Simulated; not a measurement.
**TiBO3: relaxing cell and atoms**

Wanted: the geometry at rest of TiBO3 (a structure type of another compound, with these elements put in), relaxing cell and atoms, and its electronic structure there.

Computed, not measured: unnamed code, DFT, r2SCAN, with U_eff = 6.41 eV on atom 1 d, U_eff = 6.41 eV on atom 2 d, U_eff = 2.59 eV on atom 5 p, U_eff = 2.59 eV on atom 6 p, U_eff = 2.59 eV on atom 7 p, U_eff = 2.59 eV on atom 8 p, U_eff = 2.59 eV on atom 9 p, U_eff = 2.59 eV on atom 10 p, collinear spin, plane waves, PAW.

### Step 1. Geometry

It takes space group R-3c (No. 167, trigonal). Conventional cell: a = 4.804 Å, b = 4.804 Å, c = 15.045 Å, α = 90.00°, β = 90.00°, γ = 120.00°. Around Ti (site symmetry -3) lie 6 O at 2.11 Å. Around B (site symmetry 32) lie 3 O at 1.43 Å. O (site symmetry 2) is surrounded by 1 B at 1.43 Å.

Structure file:

```
CELL_PARAMETERS angstrom
4.80390 0.00000 0.00000
-2.40195 4.16031 0.00000
0.00000 -2.77353 5.01506
ATOMIC_POSITIONS crystal
Ti 0.00000 0.00000 0.00000
Ti 0.50000 0.00000 0.50000
B 0.25000 0.50000 0.75000
B 0.75000 0.50000 0.25000
O 0.54838 0.50000 0.75000
O 0.25000 0.79838 0.75000
O 0.95162 0.20162 0.75000
O 0.45162 0.50000 0.25000
O 0.75000 0.20162 0.25000
O 0.04838 0.79838 0.25000
```

It starts from an earlier solution of the starting cell (checkpoint.read).

### Step 2. Relaxing

input.yaml

```yaml
crystal:
  lattice:
    - [4.80390336, 0.0, 0.0]
    - [-2.40195219, 4.16030613, 0.0]
    - [0.0, -2.77353437, 5.01506495]
  atoms:
    - { symbol: Ti, position: [0.0, 0.0, 0.0], spin: 1.0 }
    - { symbol: Ti, position: [0.5, 0.0, 0.5], spin: 1.0 }
    - { symbol: B, position: [0.25, 0.5, 0.75] }
    - { symbol: B, position: [0.75, 0.5, 0.25] }
    - { symbol: O, position: [0.54838, 0.5, 0.75] }
    - { symbol: O, position: [0.25, 0.79838, 0.75] }
    - { symbol: O, position: [0.95162, 0.20162, 0.75] }
    - { symbol: O, position: [0.45162, 0.5, 0.25] }
    - { symbol: O, position: [0.75, 0.20162, 0.25] }
    - { symbol: O, position: [0.04838, 0.79838, 0.25] }
  symmetry: { detect: false, time_reversal: true }
kpoints:
  mp_grid: { grid: [5, 5, 5], shift: [0, 0, 0] }
magnetization:
  spin_polarized: true
scf:
  occupations: { method: fermi_dirac, width: 0.0607 }
  lower_state_search: "off"
hamiltonian:
  pseudopotentials: { kind: paw }
  xc: r2scan
  hubbard:
    projectors: all-electron-ortho-atomic
    sites:
      - { l: d, u_eff: 6.41, site: 0 }
      - { l: d, u_eff: 6.41, site: 1 }
      - { l: p, u_eff: 2.59, site: 4 }
      - { l: p, u_eff: 2.59, site: 5 }
      - { l: p, u_eff: 2.59, site: 6 }
      - { l: p, u_eff: 2.59, site: 7 }
      - { l: p, u_eff: 2.59, site: 8 }
      - { l: p, u_eff: 2.59, site: 9 }
basis:
  ecutwfc: 500
  fft_grid_basis: typed
relax:
  max_steps: 80
  cell: { p_target: 0.0 }
output:
  forces: true
  stress: true
  eigenvalues: true
  bader: true
  populations: true
  elf: true
  write_potential: true
  volumetric_format: npy
  dos:
    e_range: [-12, 8]
    de: 0.05
    projected: { site_lists: { B: [B], O: [O], Ti: [Ti] } }
checkpoint:
  read: saved_state
```

Started as:

```console
$ dft run input.yaml --threads 2 --pin off --max-ram 4096MiB --backend cpu --events-out ev --progress --plain --runs-dir out
```

Log, shortened:

```text
Warning: RAYON_NUM_THREADS=2 ignored (pool sized by the plan → 2); use --threads N
Ti: projections on atomic orbitals take those of the free atom [Ne] 3s2 3p6 3d2 4s2, of charge +0.00 (hamiltonian.pseudopotentials.projection_atoms); the dataset's partial waves leave at most 4.1e-7 of an orbital's norm unspanned inside its sphere
B: projections on atomic orbitals take those of the free atom [He] 2s2 2p1, of charge +0.00 (hamiltonian.pseudopotentials.projection_atoms); the dataset's partial waves leave at most 3.0e-9 of an orbital's norm unspanned inside its sphere
O: projections on atomic orbitals take those of the free atom [He] 2s2 2p4, of charge +0.00 (hamiltonian.pseudopotentials.projection_atoms); the dataset's partial waves leave at most 1.9e-8 of an orbital's norm unspanned inside its sphere
the start keeps a symmetry that the run doesn't impose, so 10 atoms are moved at random by 1.00e-2 Å, to let the relaxation leave a saddle point. relax.escape_saddle: false keeps them in place
[...]
Pseudopotentials: kind: paw
Pseudopotential: Ti, paw, valence charge 12, recommended cutoff 500 eV (meta_gga), Ti.paw
Pseudopotential: B, paw, valence charge 3, recommended cutoff 500 eV (meta_gga), B.paw
Pseudopotential: O, paw, valence charge 6, recommended cutoff 500 eV (meta_gga), O.paw
Functional definition: r2SCAN
[...]
Crystal: 10 atoms, lattice volume = 100.230 Å³
Basis set: ecut = 500 eV, 2545 PW (Γ), exchange–correlation on 144×144×180 points (64 copies of the dense FFT grid, shifted against one another)
Bands: 44, of which v1, the nominal top of the filled ones, is band 33 counted from 1 (32 counted from 0)
Symmetry: 1 space group operations
k-points: 63 of 125 (time reversal used)
[...]
Starting moments: Σ|m| = 2 μB on 2 of 10 sites; this step starts from the density that it was given
[...]
SCF iter   1: F=-8733.967641 eV  HF=-8733.639296 eV  |F-HF|=3.28e-1  |Δ(HF+E_count)|=         —  Δρ=6.34e-3 (↑6.34e-3 ↓3.78e-3)  dr2=5.39e-3  dr2_τ=5.20e-3  dr2_m=5.72e-3  M=2.000 μB ∫|m|=2.169 μB  β_m=0.30  ethr=8.21e-6  ⟨swp⟩=2.0  Hψ=31710  notcnv=0
[...]
spin=Collinear: Resta preconditioning applied to the charge; magnetization (m = ρ↑ − ρ↓) channel mixes plain (no charge-response kernel on spin).
[...]
spin-set hold released at iteration 6 (site moments contracting): the magnetisation degrees of freedom join the quasi-Newton model from the next iteration; the mixer history was flushed
[...]
spin=Collinear: Resta preconditioning applied to the charge; magnetization (m = ρ↑ − ρ↓) channel mixes plain (no charge-response kernel on spin).
[...]
SCF iter  14: F=-8733.901690 eV  HF=-8733.901687 eV  |F-HF|=2.45e-6  |Δ(HF+E_count)|=   2.28e-5  Δρ=2.26e-5 (↑2.26e-5 ↓1.41e-5)  dr2=5.20e-7  dr2_τ=6.11e-9  dr2_m=1.98e-8  M=2.000 μB ∫|m|=2.166 μB  β_m=1.20  ethr=8.45e-10  ⟨swp⟩=3.0  Hψ=10485  notcnv=0  κ⁻¹=1.4e-3(r=8)
```

### Step 3. The log goes on

Output, continued:

```text
SCF iter  15: F=-8733.901735 eV  HF=-8733.901733 eV  |F-HF|=1.59e-6  |Δ(HF+E_count)|=   4.63e-5  Δρ=1.93e-5 (↑1.93e-5 ↓1.30e-5)  dr2=4.67e-7  dr2_τ=6.94e-9  dr2_m=1.44e-8  M=2.000 μB ∫|m|=2.166 μB  β_m=1.20  ethr=7.88e-10  ⟨swp⟩=3.0  Hψ=13687  notcnv=0  κ⁻¹=9.2e-3(r=8)
SCF iter  16: F=-8733.901754 eV  HF=-8733.901752 eV  |F-HF|=1.34e-6  |Δ(HF+E_count)|=   1.87e-5  Δρ=1.74e-5 (↑1.74e-5 ↓1.18e-5)  dr2=3.98e-7  dr2_τ=5.31e-9  dr2_m=1.02e-8  M=2.000 μB ∫|m|=2.166 μB  β_m=1.20  ethr=7.08e-10  ⟨swp⟩=3.0  Hψ=11964  notcnv=0  κ⁻¹=8.8e-3(r=8)
SCF iter  17: F=-8733.901770 eV  HF=-8733.901769 eV  |F-HF|=1.13e-6  |Δ(HF+E_count)|=   1.72e-5  Δρ=1.53e-5 (↑1.53e-5 ↓9.68e-6)  dr2=2.57e-7  dr2_τ=2.72e-9  dr2_m=9.71e-9  M=2.000 μB ∫|m|=2.166 μB  β_m=1.20  ethr=6.03e-10  ⟨swp⟩=3.0  Hψ=12261  notcnv=0  κ⁻¹=9.6e-3(r=8)
SCF iter  18: F=-8733.901780 eV  HF=-8733.901779 eV  |F-HF|=1.07e-6  |Δ(HF+E_count)|=   9.65e-6  Δρ=1.44e-5 (↑1.44e-5 ↓8.90e-6)  dr2=1.94e-7  dr2_τ=2.27e-9  dr2_m=8.28e-9  M=2.000 μB ∫|m|=2.166 μB  β_m=1.20  ethr=3.89e-10  ⟨swp⟩=3.0  Hψ=11836  notcnv=0  κ⁻¹=8.7e-3(r=8)
SCF iter  19: F=-8733.901784 eV  HF=-8733.901783 eV  |F-HF|=1.03e-6  |Δ(HF+E_count)|=   4.17e-6  Δρ=1.40e-5 (↑1.40e-5 ↓8.68e-6)  dr2=1.77e-7  dr2_τ=2.16e-9  dr2_m=7.41e-9  M=2.000 μB ∫|m|=2.166 μB  β_m=1.20  ethr=2.93e-10  ⟨swp⟩=2.1  Hψ=9723  notcnv=0  κ⁻¹=1.1e-2(r=8)
SCF iter  20: F=-8733.901789 eV  HF=-8733.901788 eV  |F-HF|=9.78e-7  |Δ(HF+E_count)|=   5.04e-6  Δρ=1.36e-5 (↑1.36e-5 ↓8.28e-6)  dr2=1.59e-7  dr2_τ=1.90e-9  dr2_m=7.06e-9  M=2.000 μB ∫|m|=2.166 μB  β_m=1.20  ethr=2.68e-10  ⟨swp⟩=2.4  Hψ=9871  notcnv=0  κ⁻¹=7.0e-3(r=8)
SCF iter  21: F=-8733.901798 eV  HF=-8733.901797 eV  |F-HF|=8.69e-7  |Δ(HF+E_count)|=   8.91e-6  Δρ=1.28e-5 (↑1.28e-5 ↓8.01e-6)  dr2=1.53e-7  dr2_τ=1.84e-9  dr2_m=6.15e-9  M=2.000 μB ∫|m|=2.166 μB  β_m=1.20  ethr=2.41e-10  ⟨swp⟩=3.0  Hψ=11836  notcnv=0  κ⁻¹=2.8e-3(r=8)
SCF iter  22: F=-8733.901814 eV  HF=-8733.901813 eV  |F-HF|=6.21e-7  |Δ(HF+E_count)|=   1.59e-5  Δρ=1.12e-5 (↑1.12e-5 ↓7.23e-6)  dr2=1.46e-7  dr2_τ=1.69e-9  dr2_m=5.66e-9  M=2.000 μB ∫|m|=2.166 μB  β_m=1.20  ethr=2.31e-10  ⟨swp⟩=3.1  Hψ=13582  notcnv=0  κ⁻¹=2.4e-3(r=8)
SCF iter  23: F=-8733.901838 eV  HF=-8733.901838 eV  |F-HF|=3.14e-7  |Δ(HF+E_count)|=   2.49e-5  Δρ=9.21e-6 (↑9.21e-6 ↓5.96e-6)  dr2=1.47e-7  dr2_τ=1.60e-9  dr2_m=5.89e-9  M=2.000 μB ∫|m|=2.166 μB  β_m=1.20  ethr=2.21e-10  ⟨swp⟩=3.5  Hψ=14397  notcnv=0  κ⁻¹=5.2e-3(r=8)
SCF iter  24: F=-8733.901841 eV  HF=-8733.901841 eV  |F-HF|=2.66e-7  |Δ(HF+E_count)|=   2.77e-6  Δρ=7.98e-6 (↑7.98e-6 ↓5.56e-6)  dr2=1.27e-7  dr2_τ=1.08e-9  dr2_m=2.04e-9  M=2.000 μB ∫|m|=2.166 μB  β_m=1.20  ethr=2.21e-10  ⟨swp⟩=2.5  Hψ=10079  notcnv=0  κ⁻¹=5.4e-3(r=8)
SCF iter  25: F=-8733.901850 eV  HF=-8733.901850 eV  |F-HF|=1.21e-7  |Δ(HF+E_count)|=   8.87e-6  Δρ=5.69e-6 (↑5.69e-6 ↓3.75e-6)  dr2=5.10e-8  dr2_τ=5.80e-10  dr2_m=1.81e-9  M=2.000 μB ∫|m|=2.166 μB  β_m=1.20  ethr=1.52e-10  ⟨swp⟩=7.5  Hψ=39692  notcnv=0  κ⁻¹=6.8e-3(r=8)
SCF iter  26: F=-8733.901853 eV  HF=-8733.901853 eV  |F-HF|=7.12e-8  |Δ(HF+E_count)|=   3.41e-6  Δρ=4.89e-6 (↑4.89e-6 ↓2.77e-6)  dr2=2.67e-8  dr2_τ=4.17e-10  dr2_m=1.94e-9  M=2.000 μB ∫|m|=2.166 μB  ethr=7.73e-11  ⟨swp⟩=11.0  Hψ=41486  notcnv=0
SCF 2 converged in 26 iterations: F = -8733.901853 eV  dr2 = 2.67e-8
  Residual-converged pass: ⟨swp⟩=1.0  Hψ=6051  notcnv=0  max |occ|·‖R‖ = 7.1e-9 eV (tolerance 1.0e-8 eV)  dr2=2.67e-8  dr2_τ=4.17e-10  dr2_m=1.94e-9  dr2_onsite=8.33e-8  max |Δocc| = 0.0e0
relax step   1: F+E_penalty+E_count = -8733.90185308 eV  Δ(F+E_penalty+E_count) = +0.000e0 eV  max|allowed force component| = 2.631e0 eV/Å  Δτ_max = 0.0000 Å  P = -11.562 GPa  Ω = 100.230 Å³  (26 SCF iters, dr2 threshold 1.00e-7 eV, accepted)
[... from here on, the SCF cycles and remarks between the steps are left out ...]
relax step   2: F+E_penalty+E_count = -8734.39974351 eV  Δ(F+E_penalty+E_count) = -4.979e-1 eV  max|allowed force component| = 1.073e0 eV/Å  Δτ_max = 0.0383 Å  P = -4.530 GPa  Ω = 98.789 Å³  energy of the carried Pulay correction = +9.354e-4 eV  (25 SCF iters, dr2 threshold 1.00e-6 eV, accepted)
relax step   3: F+E_penalty+E_count = -8734.45601935 eV  Δ(F+E_penalty+E_count) = -5.628e-2 eV  max|allowed force component| = 7.598e-1 eV/Å  Δτ_max = 0.0430 Å  P = +1.503 GPa  Ω = 97.298 Å³  energy of the carried Pulay correction = +1.918e-3 eV  (24 SCF iters, dr2 threshold 1.00e-6 eV, accepted)
relax step   4: F+E_penalty+E_count = -8734.47834250 eV  Δ(F+E_penalty+E_count) = -2.232e-2 eV  max|allowed force component| = 4.171e-1 eV/Å  Δτ_max = 0.0548 Å  P = +0.617 GPa  Ω = 97.549 Å³  energy of the carried Pulay correction = +1.752e-3 eV  (15 SCF iters, dr2 threshold 1.00e-6 eV, accepted)
relax step   5: F+E_penalty+E_count = -8734.48533504 eV  Δ(F+E_penalty+E_count) = -6.993e-3 eV  max|allowed force component| = 5.469e-2 eV/Å  Δτ_max = 0.0204 Å  P = -0.167 GPa  Ω = 97.756 Å³  energy of the carried Pulay correction = +1.615e-3 eV  (11 SCF iters, dr2 threshold 1.00e-6 eV, accepted)
relax step   6: F+E_penalty+E_count = -8734.48566921 eV  Δ(F+E_penalty+E_count) = -3.342e-4 eV  max|allowed force component| = 8.951e-2 eV/Å  Δτ_max = 0.0060 Å  P = -0.262 GPa  Ω = 97.818 Å³  energy of the carried Pulay correction = +1.574e-3 eV  (21 SCF iters, dr2 threshold 4.59e-7 eV, accepted)
relax step   7: F+E_penalty+E_count = -8734.48628862 eV  Δ(F+E_penalty+E_count) = -6.194e-4 eV  max|allowed force component| = 3.939e-2 eV/Å  Δτ_max = 0.0041 Å  P = +0.024 GPa  Ω = 97.725 Å³  energy of the carried Pulay correction = +1.636e-3 eV  (7 SCF iters, dr2 threshold 5.01e-7 eV, accepted)
relax step   8: F+E_penalty+E_count = -8734.48640322 eV  Δ(F+E_penalty+E_count) = -1.146e-4 eV  max|allowed force component| = 1.985e-2 eV/Å  Δτ_max = 0.0021 Å  P = +0.020 GPa  Ω = 97.738 Å³  energy of the carried Pulay correction = +1.627e-3 eV  (20 SCF iters, dr2 threshold 9.70e-8 eV, accepted)
relax step   9: F+E_penalty+E_count = -8734.48646242 eV  Δ(F+E_penalty+E_count) = -5.919e-5 eV  max|allowed force component| = 9.847e-3 eV/Å  Δτ_max = 0.0014 Å  P = +0.012 GPa  Ω = 97.745 Å³  energy of the carried Pulay correction = +1.622e-3 eV  (21 SCF iters, dr2 threshold 2.46e-8 eV, accepted)
relax step  10: F+E_penalty+E_count = -8734.48467266 eV  Δ(F+E_penalty+E_count) = +1.790e-3 eV  max|allowed force component| = 9.840e-3 eV/Å  Δτ_max = 0.0000 Å  P = +0.029 GPa  Ω = 97.745 Å³  stress off target by 4.79e-2 GPa  SCF on the basis re-selected at this cell (its energy is not comparable with the rows above)  (25 SCF iters)
basis re-selected at this cell: Δ(F+E_penalty+E_count) = +1.790e-3 eV, ΔP = +0.018 GPa vs the last step (what re-selecting the basis moved, of the pressure what is left beyond the Pulay correction that the steps carried, after the strain that the cell walked since its last selection, with what the two solves' SCF thresholds leave and, on support functions, any second-order correction that the steps lacked; it is no measure of the basis error at this ecutwfc). This SCF's stress stands 4.79e-2 GPa from its target on what of the cell is left free (relax.cell.stress_tol is 5.00e-2 GPa) and its largest allowed force component is 9.84e-3 eV/Å (relax.f_tol is 1.00e-2 eV/Å): within both
WARN: the relaxation ended near the 12 symmetry operations of its rattled start. A stable structure does so, and so can a saddle point along a move or strain that wasn't checked. `relax.random_displacement` or `relax.escape_saddle: true` tries the moves, and a distorted `crystal.lattice` a strain
SCF converged after 25 iterations
Stability not checked: this state was not tested for a lower state beside it, because the mixer in use, unlike msr1, does not test its closes by its own steps (another_mixer; see scf.mixing.algorithm and scf.lower_state_search)
Magnetization: 2.0000 μB (34.0000 up, 32.0000 down)
Absolute magnetization: 2.1364 μB (∫|ρ↑−ρ↓|, with the PAW one-centre terms)
Spin contamination: 0.0057 ħ² per cell (⟨S²⟩ above its minimum at these occupations)
Per-site moments (μB) at R_I (Å): [(0.7758338495573198, 0.8602018644930765), (0.775331848276569, 0.8595551984710763), (0.0024830197721792046, 0.5652878054379705), (0.0024859059033525963, 0.5652725409445644), (-0.007593385443938983, 0.5664427572632945), (-0.006767656258146418, 0.5654970618072412), (-0.006565297961115837, 0.5652878054379705), (-0.007596445193832461, 0.566447965046936), (-0.00675975561731333, 0.565441305721474), (-0.006558555460666884, 0.5652725409445644)]
Free energy (F): -8734.484673 eV
Harris-Foulkes:  -8734.484673 eV  (|F-HF|=5.09e-11)
Internal energy: -8734.484673 eV  (E = F + TS)
E sigma→0 (E₀):  -8734.484673 eV
Fermi energy:    9.229769 eV
--- Per-component energies (eV) ---
  E_band       = -538.046602
  E_kinetic    = 1706.955060
  E_local      = -3934.847071  (includes V_loc(G=0)·N_el)
  E_nonlocal   = 320.311162
  E_hartree    = 1453.732359
  E_xc         = -690.647283
  E_vxc        = -984.368767  (∫ρ·V_xc dr)
  E_hubbard    = 10.657053  (on-site DFT+U / exact-exchange correction)
  E_vhub       = -30.591824  (the Hubbard potential's part of the band-sum identity)
  E_paw        = -3235.202352  (= ΣΔE_a)
  E_vpaw       = -586.466945  (= ΣTr[D̂ρ^β])
  E_aug_tail   = 0.006535  (compensation charges beyond the density's cutoff)
  E_vtau       = 63.490538  (kinetic-family band-sum trace: ∫τ·v_τ [+ j·A + Jᵃ·Aᵃ] dr)
  E_ewald      = -4364.714691
  E_core_change = -0.735444  (= ΣΔE_core)
  E_smearing   = -0.000000  (= −TS)
  E_closure    = 0.000000  (closes the sum)
  Σ components = -8734.484673   (vs F -8734.484673, Δ=0.00e0)
--- Forces (eV/Å), atoms counted from 1 ---
  atom   1  Ti     0.00014243    -0.00442057    -0.00216023
  atom   2  Ti     0.00353587     0.00189547    -0.00048040
  atom   3  B      0.00371916     0.00489683     0.00983754
  atom   4  B     -0.00484270    -0.00293988     0.00215771
  atom   5  O      0.00139239    -0.00027579    -0.00352515
  atom   6  O     -0.00598394    -0.00173835    -0.00639140
  atom   7  O     -0.00507535    -0.00187798    -0.00037828
  atom   8  O     -0.00175509     0.00200654     0.00229332
  atom   9  O      0.00657765    -0.00369064     0.00535097
  atom  10  O      0.00228099     0.00613505    -0.00672687
  max |Σ_I F_I| component: 2.28e-5 eV/Å
--- Stress (GPa, compression-positive) ---
        0.044401       0.007266       0.000733
        0.007272       0.032126       0.003719
        0.000737       0.003705       0.011835
  P = ⅓ Tr σ = 0.0295 GPa (0.295 kbar)
--- Band table (eV; the first three rows and the last of 126) ---
  k-point 0 ↑: bands = ["-52.4954", "-52.4898", "-27.7992", "-27.7775", "-27.5969", "-27.5774", "-27.5421", "-27.5226", "-13.0434", "-12.1571", "-10.9739", "-10.9611", "-10.6664", "-10.6588", "0.3326", "0.6198", "0.7068", "0.8769", "1.1389", "1.3976", "1.4792", "3.3199", "3.7190", "4.0008", "4.4400", "4.6697", "5.0107", "5.0484", "5.1533", "5.4580", "5.6261", "6.1041", "6.1202", "6.2979", "11.8627", "12.0857", "12.4126", "12.4756", "12.9513", "13.1365", "14.0600", "14.1571", "14.3629", "14.6157"]
[... 3 lines left out ...]
Occupation matrices written to <dir>
--- Relaxed structure (9 steps of the walk, 9 accepted, 1 SCFs on fresh bases) ---
  F+E_penalty+E_count = -8734.48467266 eV   max|allowed force component| = 9.840e-3 eV/Å   (the final SCF, on the basis selected at the relaxed cell)
  cell:  # Å, volume = 97.7454 Å³
    - [4.761888603694291, -0.0011409349577468848, 0.0008917644170627097]
    - [-2.381932886942628, 4.04877899552159, -0.007271335042596005]
    - [0.0015896820186894563, -2.707030498719295, 5.075104318211954]
  atoms:
    - { symbol: Ti, position: [0.0004758372286632291, 0.0012927175528254283, 0.0005471926843121169] }
    - { symbol: Ti, position: [0.5003827971319355, 0.0011909302817603162, 0.5005255008231138] }
    - { symbol: B, position: [0.2513227957339307, 0.5011722961226214, 0.7504327404049874] }
    - { symbol: B, position: [0.7495049738253657, 0.5011634326034435, 0.25048268691713477] }
    - { symbol: O, position: [0.5398249938937508, 0.5014332477884033, 0.7506124140789869] }
    - { symbol: O, position: [0.2543308491049218, 0.7939433930746839, 0.7492377134921872] }
    - { symbol: O, position: [0.9614878714623873, 0.20860174741262288, 0.7517807261792234] }
    - { symbol: O, position: [0.46102851667109596, 0.5009594460065043, 0.2504022870324011] }
    - { symbol: O, position: [0.7465476041891339, 0.2084944046935074, 0.25177185568507854] }
    - { symbol: O, position: [0.03940330388348752, 0.7938768068183432, 0.2493531941731768] }
--- Löwdin populations: 10 sites ---
  site symbol       q [e]    m [muB]
     0     Ti     10.2228     1.0141
     1     Ti     10.2229     1.0142
     2      B      2.3782     0.0062
     3      B      2.3782     0.0062
     4      O      6.7305    -0.0106
     5      O      6.7317    -0.0092
     6      O      6.7317    -0.0089
     7      O      6.7305    -0.0106
     8      O      6.7317    -0.0092
     9      O      6.7317    -0.0089
  spilling = 0.006216 (of n_electrons = 66.000000)
--- Bader charges: 10 sites ---
  site symbol  charge [e]  shift [e]    m [muB]
     0     Ti      2.3331     0.0004     0.9399
     1     Ti      2.3330     0.0004     0.9399
     2      B      2.4581     0.0005     0.0021
     3      B      2.4582     0.0005     0.0021
     4      O     -1.5958     0.0000     0.0194
     5      O     -1.5975     0.0000     0.0191
     6      O     -1.5979     0.0000     0.0195
     7      O     -1.5957     0.0000     0.0194
     8      O     -1.5976     0.0000     0.0191
     9      O     -1.5979     0.0000     0.0196
  estimated error of the sums over rays = 4.7e-4 e
```

It took 33 min on 2 threads of an x86-64 CPU, shared host; peak memory 1.3 GiB.

Relaxation path:

```
step  energy from step 1 (eV/cell)  largest force component (eV/Å)  pressure (GPa)  volume (Å³)
   1                        0.0000                          2.6305          -11.56       100.23
   2                       -0.4979                          1.0734           -4.53        98.79
   3                       -0.5542                          0.7598            1.50        97.30
   4                       -0.5765                          0.4171            0.62        97.55
   5                       -0.5835                          0.0547           -0.17        97.76
   6                       -0.5838                          0.0895           -0.26        97.82
   7                       -0.5844                          0.0394            0.02        97.72
   8                       -0.5846                          0.0198            0.02        97.74
   9                       -0.5846                          0.0098            0.01        97.75
  10                       -0.5828                          0.0098            0.03        97.75
```

Step 1 is the start, which the program shook by about 0.01 Å to leave a possible saddle point. Step 10 repeats the geometry before on a plane-wave basis chosen anew for that cell, so the energy can jump there without any move; the table keeps such jumps.

| input's cell | before | after | change |
| --- | --- | --- | --- |
| a (Å) | 4.804 | 4.762 | -0.9 % |
| b (Å) | 4.804 | 4.697 | -2.2 % |
| c (Å) | 5.731 | 5.752 | +0.4 % |
| α (°) | 114.78 | 114.03 | -0.75° |
| β (°) | 90.00 | 89.97 | -0.03° |
| γ (°) | 120.00 | 120.48 | +0.48° |
| volume (Å³/atom) | 10.02 | 9.77 | -2.5 % |

The largest move, 0.04 Å, apart from the change of the cell, is shared by several atoms, O8 among them.

(Continued in part 2 of 2.)
